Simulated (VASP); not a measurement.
# BN: thermal conductivity by Green and Kubo

BN, F-43m (no. 216), 216 atoms in the cell. PBE, molecular dynamics; PAW potentials N, B (PBE set).

Ensemble: NVE; Target temperature (K): 400; Forces from: machine-learned force field; Force field trained on: 24 atoms, 3x3x2 mesh.

## Input

INCAR.step1:
```
SYSTEM = BN
ML_LMLFF = .True.
ML_MODE = run
IBRION = 0
ISYM = 0
ML_OUTBLOCK = 10
TEBEG = 400
TEEND = 400
MDALGO = 3
LANGEVIN_GAMMA = 10 10
ISIF = 2
NSW = 4000
POTIM = 1.0
RANDOM_SEED = 929294 0 0
```

INCAR.step2:
```
SYSTEM = BN
ML_LMLFF = .True.
ML_MODE = run
IBRION = 0
ISYM = 0
ML_OUTBLOCK = 4
TEBEG = 400
TEEND = 400
MDALGO = 1
ANDERSEN_PROB = 0.0
ISIF = 2
NSW = 60000
POTIM = 1.0
RANDOM_SEED = 929294 0 0
ML_LHEAT = .True.
```

KPOINTS:
```
k-points
0
Gamma
  1 1 1
```

POSCAR.step1:
```
BN
1.0
   10.8780060000      0.0000000000      0.0000000000
    0.0000000000     10.8780060000      0.0000000000
    0.0000000000      0.0000000000     10.8780060000
N B
108 108
Direct
    0.0833333333      0.0833333333      0.2500000000
    0.0833333333      0.0833333333      0.5833333333
    0.0833333333      0.0833333333      0.9166666667
    0.0833333333      0.4166666667      0.2500000000
    0.0833333333      0.4166666667      0.5833333333
    0.0833333333      0.4166666667      0.9166666667
    0.0833333333      0.7500000000      0.2500000000
    0.0833333333      0.7500000000      0.5833333333
    0.0833333333      0.7500000000      0.9166666667
    0.4166666667      0.0833333333      0.2500000000
    0.4166666667      0.0833333333      0.5833333333
    0.4166666667      0.0833333333      0.9166666667
    0.4166666667      0.4166666667      0.2500000000
    0.4166666667      0.4166666667      0.5833333333
    0.4166666667      0.4166666667      0.9166666667
    0.4166666667      0.7500000000      0.2500000000
    0.4166666667      0.7500000000      0.5833333333
    0.4166666667      0.7500000000      0.9166666667
    0.7500000000      0.0833333333      0.2500000000
    0.7500000000      0.0833333333      0.5833333333
    0.7500000000      0.0833333333      0.9166666667
    0.7500000000      0.4166666667      0.2500000000
    0.7500000000      0.4166666667      0.5833333333
    0.7500000000      0.4166666667      0.9166666667
    0.7500000000      0.7500000000      0.2500000000
    0.7500000000      0.7500000000      0.5833333333
    0.7500000000      0.7500000000      0.9166666667
    0.0833333333      0.2500000000      0.0833333333
    0.0833333333      0.2500000000      0.4166666667
    0.0833333333      0.2500000000      0.7500000000
    0.0833333333      0.5833333333      0.0833333333
    0.0833333333      0.5833333333      0.4166666667
    0.0833333333      0.5833333333      0.7500000000
    0.0833333333      0.9166666667      0.0833333333
    0.0833333333      0.9166666667      0.4166666667
    0.0833333333      0.9166666667      0.7500000000
    0.4166666667      0.2500000000      0.0833333333
    0.4166666667      0.2500000000      0.4166666667
    0.4166666667      0.2500000000      0.7500000000
    0.4166666667      0.5833333333      0.0833333333
    0.4166666667      0.5833333333      0.4166666667
    0.4166666667      0.5833333333      0.7500000000
    0.4166666667      0.9166666667      0.0833333333
    0.4166666667      0.9166666667      0.4166666667
    0.4166666667      0.9166666667      0.7500000000
    0.7500000000      0.2500000000      0.0833333333
    0.7500000000      0.2500000000      0.4166666667
    0.7500000000      0.2500000000      0.7500000000
    0.7500000000      0.5833333333      0.0833333333
    0.7500000000      0.5833333333      0.4166666667
    0.7500000000      0.5833333333      0.7500000000
    0.7500000000      0.9166666667      0.0833333333
    0.7500000000      0.9166666667      0.4166666667
    0.7500000000      0.9166666667      0.7500000000
    0.2500000000      0.0833333333      0.0833333333
    0.2500000000      0.0833333333      0.4166666667
    0.2500000000      0.0833333333      0.7500000000
    0.2500000000      0.4166666667      0.0833333333
    0.2500000000      0.4166666667      0.4166666667
    0.2500000000      0.4166666667      0.7500000000
    0.2500000000      0.7500000000      0.0833333333
    0.2500000000      0.7500000000      0.4166666667
    0.2500000000      0.7500000000      0.7500000000
    0.5833333333      0.0833333333      0.0833333333
    0.5833333333      0.0833333333      0.4166666667
    0.5833333333      0.0833333333      0.7500000000
    0.5833333333      0.4166666667      0.0833333333
    0.5833333333      0.4166666667      0.4166666667
    0.5833333333      0.4166666667      0.7500000000
[... 95 lines left out ...]
    0.1666666667      0.0000000000      0.8333333333
    0.1666666667      0.3333333333      0.1666666667
    0.1666666667      0.3333333333      0.5000000000
    0.1666666667      0.3333333333      0.8333333333
    0.1666666667      0.6666666667      0.1666666667
    0.1666666667      0.6666666667      0.5000000000
    0.1666666667      0.6666666667      0.8333333333
    0.5000000000      0.0000000000      0.1666666667
    0.5000000000      0.0000000000      0.5000000000
    0.5000000000      0.0000000000      0.8333333333
    0.5000000000      0.3333333333      0.1666666667
    0.5000000000      0.3333333333      0.5000000000
    0.5000000000      0.3333333333      0.8333333333
    0.5000000000      0.6666666667      0.1666666667
    0.5000000000      0.6666666667      0.5000000000
    0.5000000000      0.6666666667      0.8333333333
    0.8333333333      0.0000000000      0.1666666667
    0.8333333333      0.0000000000      0.5000000000
    0.8333333333      0.0000000000      0.8333333333
    0.8333333333      0.3333333333      0.1666666667
    0.8333333333      0.3333333333      0.5000000000
    0.8333333333      0.3333333333      0.8333333333
    0.8333333333      0.6666666667      0.1666666667
    0.8333333333      0.6666666667      0.5000000000
    0.8333333333      0.6666666667      0.8333333333
    0.1666666667      0.1666666667      0.0000000000
    0.1666666667      0.1666666667      0.3333333333
    0.1666666667      0.1666666667      0.6666666667
    0.1666666667      0.5000000000      0.0000000000
    0.1666666667      0.5000000000      0.3333333333
    0.1666666667      0.5000000000      0.6666666667
    0.1666666667      0.8333333333      0.0000000000
    0.1666666667      0.8333333333      0.3333333333
    0.1666666667      0.8333333333      0.6666666667
    0.5000000000      0.1666666667      0.0000000000
    0.5000000000      0.1666666667      0.3333333333
    0.5000000000      0.1666666667      0.6666666667
    0.5000000000      0.5000000000      0.0000000000
    0.5000000000      0.5000000000      0.3333333333
    0.5000000000      0.5000000000      0.6666666667
    0.5000000000      0.8333333333      0.0000000000
    0.5000000000      0.8333333333      0.3333333333
    0.5000000000      0.8333333333      0.6666666667
    0.8333333333      0.1666666667      0.0000000000
    0.8333333333      0.1666666667      0.3333333333
    0.8333333333      0.1666666667      0.6666666667
    0.8333333333      0.5000000000      0.0000000000
    0.8333333333      0.5000000000      0.3333333333
    0.8333333333      0.5000000000      0.6666666667
    0.8333333333      0.8333333333      0.0000000000
    0.8333333333      0.8333333333      0.3333333333
    0.8333333333      0.8333333333      0.6666666667
```

Commands (each step's output is kept before the next begins):
```
cat potpaw_PBE.64/N/POTCAR potpaw_PBE.64/B/POTCAR > POTCAR
cp ../ML_FF ML_FF
cp INCAR.step1 INCAR
cp POSCAR.step1 POSCAR
mpirun -np 8 vasp_std > vasp.out
cp CONTCAR POSCAR
cp ../ML_FF ML_FF
cp INCAR.step2 INCAR
mpirun -np 8 vasp_std > vasp.out
```

## Result

- Thermal conductivity (W/(m K)): 259.72
- Spread over the three directions (W/(m K)): 138.96
- Mean temperature (K): 412

Running integral:

| Time (fs) | Conductivity (W/(m K)) |
|---|---|
| 0 | 0.00 |
| 1532 | 51.66 |
| 3060 | 112.65 |
| 4592 | 165.06 |
| 6120 | 193.08 |
| 7652 | 219.15 |
| 9180 | 245.43 |
| 10712 | 259.59 |
| 12240 | 263.64 |
| 13772 | 262.18 |

ML_HEAT:
```
NSTEP=         4 QXYZ=  0.35979638E+00 -0.14836764E+00 -0.55426179E-01
 NSTEP=         8 QXYZ=  0.10902441E+00 -0.23035903E-01 -0.12359026E-01
 NSTEP=        12 QXYZ= -0.27712850E+00  0.53204446E-01 -0.22812379E-01
 NSTEP=        16 QXYZ= -0.33405911E+00  0.51354259E-01  0.18310810E-03
 NSTEP=        20 QXYZ= -0.40692898E-01  0.43271590E-01  0.14822839E+00
 NSTEP=        24 QXYZ=  0.17946413E+00  0.29180457E-01  0.25419328E+00
 NSTEP=        28 QXYZ=  0.16323190E+00 -0.61934731E-01  0.80728532E-01
 NSTEP=        32 QXYZ=  0.12478104E+00 -0.16246247E+00 -0.25122657E+00
 NSTEP=        36 QXYZ=  0.18058934E+00 -0.20326516E+00 -0.31062398E+00
 NSTEP=        40 QXYZ=  0.14566807E+00 -0.15204989E+00 -0.23785949E-01
 NSTEP=        44 QXYZ= -0.81031875E-01  0.58795319E-01  0.24122457E+00
 NSTEP=        48 QXYZ= -0.26584568E+00  0.28653289E+00  0.23752983E+00
[... further steps ...]
```

Limits: the forces come from a machine-learned force field (ML_FF) trained on 24 atoms, 3x3x2 mesh in a run that isn't shown, not from a calculation at each step; one short run of one cell: the integral has hardly settled, and the value can be off by half or more.

VASP 6.6.1 took 1572 s on 8 cores (Intel Xeon 6975P-C (Granite Rapids)), a shared host.
